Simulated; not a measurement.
**Mg started on a Cd site next to Cd started in the widest void in zincblende CdS, 65 atoms, charge 0**

Level of theory: DFT, PBEsol, PAW, plane waves.

Command:

```sh
dft run in.yaml --threads 8 --pin off --max-ram 118750MiB --runs-dir r --events-out ev --progress --plain --backend cuda --devices 0,
```

The input less its lattice and atoms:

```yaml
crystal:
  symmetry: { detect: false }
kpoints:
  mp_grid: { grid: [1, 1, 1], shift: [0.25, 0.25, 0.25] }
hamiltonian:
  xc: pbesol
scf:
  occupations: { method: fermi_dirac, width: 0.01 }
relax:
  f_tol: 0.03
  max_steps: 80
  escape_saddle: false
  adjacent_minimum: "off"
output:
  forces: true
  eigenvalues: true
  populations: true
```

Start:

```xyz
65
Lattice="11.6490 0.0000 0.0000 0.0000 11.6490 0.0000 0.0000 0.0000 11.6490" Properties=species:S:1:pos:R:3 pbc="T T T"
Cd    0.0239   11.6439    0.0056
Cd   11.6404   11.6064    5.8468
Cd    0.0070    5.8073    0.0266
Cd   11.6388    5.8008    5.8255
Cd    5.8303   11.6163   11.6374
Cd    5.7824    0.0126    5.8552
Cd    5.8281    5.8102   11.6216
Cd    2.9195    2.9219   11.6353
Cd    2.8894    2.9111    5.7849
Cd    2.9300    8.7661   11.6477
Cd    2.9055    8.7322    5.8235
Cd    8.7326    2.9154   11.6451
Cd    8.7122    2.8740    5.8329
Cd    8.7322    8.7199   11.6182
Cd    8.7243    8.7404    5.8211
Cd    2.8963    0.0164    2.9085
Cd    2.9115    0.0215    8.7736
Cd    2.9016    5.7683    2.9381
Cd    2.8946    5.8349    8.7579
Cd    8.7195    0.0075    2.8925
Cd    8.7567    0.0192    8.6983
Cd    8.7130    5.8090    2.9317
Cd    8.7492    5.8282    8.7408
Cd   11.6188    2.9397    2.9095
Cd    0.0369    2.9525    8.7471
Cd   11.6255    8.7330    2.8851
Cd   11.6145    8.7089    8.7624
Cd    5.8046    2.8857    2.9683
Cd    5.8432    2.9455    8.7059
Cd    5.8436    8.7339    2.9366
Cd    5.8396    8.7375    8.7362
Cd    4.3764    4.3617    4.3833
Mg    5.8029    5.8308    5.8158
S     1.4482    1.4554    1.4139
S     1.4525    1.4532    7.2599
S     1.4583    7.2615    1.4262
S     1.4665    7.3226    7.2345
S     7.2836    1.4379    1.4113
S     7.2901    1.4559    7.2602
S     7.2756    7.2821    1.4864
S     7.2547    7.3238    7.2895
S     4.3678    4.3507    1.4603
S     4.3836    4.3685    7.2844
S     4.3837   10.1938    1.4508
S     4.3392   10.2095    7.2969
S    10.1818    4.3378    1.4442
S    10.2199    4.3751    7.3067
S    10.1842   10.1829    1.4921
S    10.1801   10.1810    7.2898
S     4.3817    1.4617    4.3569
S     4.3653    1.4749   10.1778
S     4.3937    7.2689    4.3503
S     4.3677    7.2545   10.1856
S    10.2112    1.4944    4.3382
S    10.1846    1.4884   10.1801
S    10.1822    7.2842    4.3882
S    10.1984    7.2870   10.1863
S     1.4549    4.3685    4.3868
S     1.4359    4.3636   10.2178
S     1.4788   10.1492    4.3839
S     1.4539   10.1853   10.2067
S     7.2821    4.3859    4.3569
S     7.2424    4.3645   10.1767
S     7.2620   10.2228    4.3594
S     7.2641   10.1780   10.2007
```

Steps:

```
 step  energy less the first (eV)  largest force component (eV/Å)
start                       0.000                           1.968
    1                      -1.433                           0.415
    2                      -1.561                           0.087
    3                      -1.573                           0.038
    4                      -1.575                           0.020
```

A structure on the way, about -1.43 eV from the start:

```
Cd Mg S
1.0
    11.64898    0.00000    0.00000
     0.00000   11.64898    0.00000
     0.00000    0.00000   11.64898
Cd Mg S
32 1 32
Direct
  0.00079 0.99992 0.00030
  0.99856 0.99617 0.50002
  0.99968 0.49934 0.00088
  0.99590 0.50074 0.50184
  0.49972 0.99749 0.99836
  0.49878 0.99675 0.50368
  0.50149 0.50138 0.99665
  0.25022 0.24913 0.99728
  0.23946 0.24147 0.50594
  0.25116 0.75293 0.99934
  0.24860 0.75118 0.50121
  0.75114 0.24983 0.99858
  0.75095 0.24679 0.50155
  0.74968 0.74989 0.99852
  0.74973 0.75066 0.49920
  0.24721 0.99821 0.24783
  0.25026 0.00026 0.75326
  0.24069 0.50646 0.24262
  0.24867 0.50247 0.75255
  0.75018 0.99985 0.24910
  0.75160 0.00086 0.74891
  0.75016 0.50088 0.25044
  0.75086 0.50046 0.75023
  0.99527 0.24965 0.24852
  0.00035 0.25185 0.75133
  0.99769 0.75104 0.24851
  0.99838 0.74820 0.75130
  0.50859 0.23889 0.24462
  0.50171 0.25190 0.75001
  0.50265 0.75163 0.25063
  0.50129 0.75055 0.75041
  0.37746 0.37638 0.37704
  0.50570 0.50819 0.50677
  0.12421 0.12563 0.12390
  0.12023 0.12041 0.62799
  0.12195 0.62810 0.12104
  0.12468 0.62554 0.62420
  0.62750 0.12161 0.12000
  0.62489 0.12437 0.62472
  0.62518 0.62497 0.12474
  0.62587 0.62730 0.62623
  0.37593 0.37471 0.11973
  0.37652 0.37790 0.62713
  0.37565 0.87481 0.12484
  0.37341 0.87468 0.62751
  0.87330 0.37538 0.12361
  0.87425 0.37471 0.62636
  0.87438 0.87495 0.12448
  0.87424 0.87403 0.62568
  0.37600 0.11815 0.37397
  0.37635 0.12517 0.87375
  0.37791 0.62750 0.37670
  0.37475 0.62619 0.87493
  0.87560 0.12395 0.37486
  0.87527 0.12453 0.87434
  0.87445 0.62605 0.37513
  0.87487 0.62480 0.87542
  0.11796 0.37563 0.37533
  0.12402 0.37553 0.87525
  0.12477 0.87341 0.37436
  0.12347 0.87438 0.87487
  0.62790 0.37698 0.37756
  0.62571 0.37544 0.87450
  0.62544 0.87712 0.37542
  0.62569 0.87530 0.87422
```

End:

```
Cd Mg S
1.0
    11.64898    0.00000    0.00000
     0.00000   11.64898    0.00000
     0.00000    0.00000   11.64898
Cd Mg S
32 1 32
Direct
  0.00090 0.00112 0.00110
  0.99659 0.99684 0.49760
  0.99647 0.49763 0.99673
  0.99639 0.50152 0.50155
  0.49729 0.99653 0.99672
  0.50124 0.99673 0.50156
  0.50113 0.50146 0.99687
  0.24948 0.24973 0.99887
  0.23704 0.23760 0.51222
  0.25218 0.75323 0.99732
  0.25051 0.74941 0.50087
  0.75305 0.25244 0.99718
  0.74912 0.25065 0.50094
  0.74990 0.75009 0.00117
  0.75200 0.75231 0.49992
  0.24948 0.99891 0.24982
  0.25216 0.99739 0.75307
  0.23682 0.51236 0.23720
  0.25055 0.50090 0.74964
  0.75304 0.99725 0.25228
  0.74995 0.00120 0.75021
  0.74915 0.50091 0.25076
  0.75175 0.49999 0.75212
  0.99847 0.24983 0.24983
  0.99724 0.25239 0.75290
  0.99720 0.75303 0.25237
  0.00089 0.75015 0.75017
  0.51243 0.23663 0.23693
  0.50052 0.25080 0.74966
  0.50064 0.74955 0.25092
  0.49986 0.75200 0.75200
  0.37219 0.37194 0.37160
  0.51061 0.51068 0.51088
  0.12529 0.12565 0.12569
  0.11724 0.11737 0.63213
  0.11706 0.63236 0.11711
  0.12416 0.62468 0.62477
  0.63242 0.11697 0.11684
  0.62436 0.12441 0.62488
  0.62438 0.62478 0.12447
  0.62863 0.62877 0.62856
  0.37601 0.37593 0.12079
  0.37775 0.37805 0.62229
  0.37538 0.87403 0.12564
  0.37465 0.87404 0.62601
  0.87373 0.37572 0.12553
  0.87375 0.37487 0.62599
  0.87535 0.87536 0.12390
  0.87465 0.87491 0.62669
  0.37608 0.12067 0.37606
  0.37539 0.12545 0.87412
  0.37774 0.62204 0.37800
  0.37472 0.62606 0.87418
  0.87372 0.12552 0.37567
  0.87542 0.12402 0.87537
  0.87382 0.62601 0.37484
  0.87453 0.62664 0.87476
  0.12029 0.37632 0.37609
  0.12527 0.37562 0.87406
  0.12530 0.87400 0.37565
  0.12376 0.87553 0.87543
  0.62182 0.37777 0.37784
  0.62570 0.37492 0.87420
  0.62579 0.87425 0.37488
  0.62646 0.87475 0.87478
```

The run converged.

Time: 13 s of wall time on one NVIDIA GB300 with 8 processor threads, on a host shared with other runs; peak host memory 2.2 GiB.

Q: How much energy did the relaxation gain, and which atom moved most?

A: 1.57 eV in 4 steps, from a start with small random displacements (neighbours that lie too close to an added atom are first pushed off); atom 18 (Cd) moved 0.30 Å, the median atom 0.05 Å (drift of the whole cell removed).

The one k point has no symmetry partners, which can distort the end along one axis.
